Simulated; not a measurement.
## ZrH6O3F4 — XPS core lines

Cell: a COD entry, ions relaxed with PBE at fixed cell; a hole's nearest image is 5.9 Å away.

Space group P-1 (No. 2); a = 5.9480, b = 6.6383, c = 7.5720 Å, α = 75.94°, β = 74.94°, γ = 66.93°.

| site | Wyckoff | site symmetry | x | y | z |
| --- | --- | --- | --- | --- | --- |
| Zr1 | 2i | 1 | 0.8846 | 0.8486 | 0.2182 |
| H3 | 2i | 1 | 0.2332 | 0.5470 | 0.4392 |
| H5 | 2i | 1 | 0.1956 | 0.7833 | 0.4811 |
| H7 | 2i | 1 | 0.7405 | 0.5564 | 0.0687 |
| H9 | 2i | 1 | 0.3909 | 0.1577 | 0.3405 |
| H11 | 2i | 1 | 0.5085 | 0.6660 | 0.2287 |
| H13 | 2i | 1 | 0.3586 | 0.0614 | 0.1767 |
| O15 | 2i | 1 | 0.2185 | 0.7017 | 0.3790 |
| O17 | 2i | 1 | 0.4797 | 0.0712 | 0.2380 |
| O19 | 2i | 1 | 0.6796 | 0.6548 | 0.1638 |
| F21 | 2i | 1 | 0.1468 | 0.5920 | 0.1018 |
| F23 | 2i | 1 | 0.7501 | 0.7059 | 0.4781 |
| F25 | 2i | 1 | 0.8359 | 0.0938 | 0.3537 |
| F27 | 2i | 1 | 0.1659 | 0.0055 | 0.0608 |

One atom of each set is listed.

Computed with an electronic-structure code: DFT, PBE, plane waves and PAW, scalar-relativistic, 420 eV cutoff, Γ-centred 4×3×3 k-points, fixed occupations.

Each value is a total-energy difference between the cell with one core hole and the ground state (ΔSCF), counted from the top of the valence band. The cell with the hole is spin-polarised, as the shell with the hole is left with one unpaired spin. The periodic images are corrected with the calculated ε∞ = 2.38, 2.39, 2.46.

Ground-state potentials at the O nuclei, against atom 19:

| atom | first shell | ΔV (V) |
| --- | --- | --- |
| 17 | 2 H at 0.98–0.99 Å, 1 Zr at 2.27 Å | 0.17 |
| 15 | 2 H at 1.00 Å, angle 106°; also 1 H at 1.77 Å, 1 Zr at 2.35 Å | 0.22 |
| 19 | 2 H at 0.99 Å, 1 Zr at 2.25 Å | 0.00 |

(1) The potential gives the initial-state shift. What are the full O 1s shifts against atom 19, with the screening of the hole?

The program doubts some values: the potential far from the hole hasn't levelled off. Shifts between sites are good to a few tenths of an eV; absolute PBE values can be off by an eV or more, and the 3d and 4f lines of heavy atoms by several eV. Multiplets, satellites and widths aren't calculated.

Hardware: 1 thread of Arm Neoverse V1 (aarch64; 8 cores open to the job, memory cap 3.0 GiB, no GPU), a shared host with a load of 0.3 a core. Wall time 13 min, CPU time 13 min, peak memory 1.1 GiB.

Results:

(1) atom 15: 0.14 eV (final-state part -0.08 eV); atom 17: 0.29 eV (final-state part 0.12 eV).
